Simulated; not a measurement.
# Charge transition levels of a B vacancy in zincblende BAs

Supercell of 63 atoms (a = 9.536 Å, b = 9.536 Å, c = 9.536 Å, α = 90.00°, β = 90.00°, γ = 90.00°), the single k point (¼, ¼, ¼) without its symmetry partners, the program with PAW and plane waves, without spin–orbit coupling. Each charge state was relaxed with PBEsol; where several starts ran, each row takes the lowest. The valence top and gap of the host come from its small cell on a dense mesh, with the band extrema sought between the mesh points, lined up by the mean potential. Energies hold the monopole and alignment terms (assumed dielectric constant 9.8) and put the Fermi level at the host's valence top.

PBEsol (host gap 1.08 eV):

```csv
charge,energy less that of q = 0 (eV),moment (μB),nearest atoms to the placed atom or the middle of the vacant sites (Å)
0*,0.000,1.0,"As 1.94, As 2.03, As 2.04, As 2.05"
−2,1.219,1.0,"As 1.92, As 1.96, As 1.98, As 1.99"
−3,2.532,0 (no spin),"As 1.88, As 1.95, As 1.95, As 1.96"
```

Problem. Where do the PBEsol transition levels lie? A level (q/q′) is [E(q′) − E(q)]/(q − q′).

Solution. Among the charges computed, from the valence top: (0/−2) at 0.61 eV (with a starred state), across charges that are missing here (it is a level only if those are never the lowest); (−2/−3) at 1.31 eV, above the gap.

* the charge sits partly or wholly in a band of the host, so this cell can't place a level with this state, and a match or miss with it says little.

A level within a few tenths of an eV of an edge may be shallow, or near the edge only because that functional's gap is too small. A cell of this size at one k point can't place a shallow carrier.

By PBEsol the host's top filled band at this k point lies 0.45 eV below the valence top and its lowest empty band 0.45 eV above the conduction edge. A charge in those bands shifts the levels by as much, and the point-charge term doesn't apply to it.

A level outside the gap means that one of its two charge states isn't stable for a Fermi level in the gap, in this cell.

Removing boron leaves four arsenic dangling bonds, whose combinations form a lower symmetric state and a threefold p-like set. The neutral vacancy lacks three electrons to fill that set, hence its acceptor character. The moment of 1.0 μB at −2 fits one remaining hole, and −3 fills the shell by electron count.

From −2 to −3 all four arsenic atoms move closer to the vacant site. Probably each completes a lone pair and becomes more pyramidal, as three-coordinate arsenic prefers. A filled shell has no Jahn–Teller drive, yet at −3 one distance is 1.88 Å and the others are 1.95 to 1.96 Å. This suggests that the k-point sampling, which singles out one cube diagonal, contributes to the distortion, so the uneven distances at −2 can't be credited to the Jahn–Teller effect alone.

The results support a partly filled dangling-bond shell at −2, but neither a firm mid-gap acceptor level nor the exclusion of −3 in n-type material. Whether −1 intervenes between neutral and −2 also remains open.

Wall-clock times: PBEsol single point (5 runs, 2 to 64 atoms), 0.8 to 24 s each on 7 to 8 threads, plus one NVIDIA GB300 GPU for 2 of the runs; PBEsol relaxation (3 runs, 63 atoms), 5.4 to 10 s each on one NVIDIA GB200 or GB300 GPU, with 8 threads. They ran on 7 to 8 threads of Arm Neoverse V2 (where recorded), plus one NVIDIA GB200 or GB300 GPU for 5 of the runs. This isn't a like-for-like benchmark. Some machines were shared, and the program was a development build.
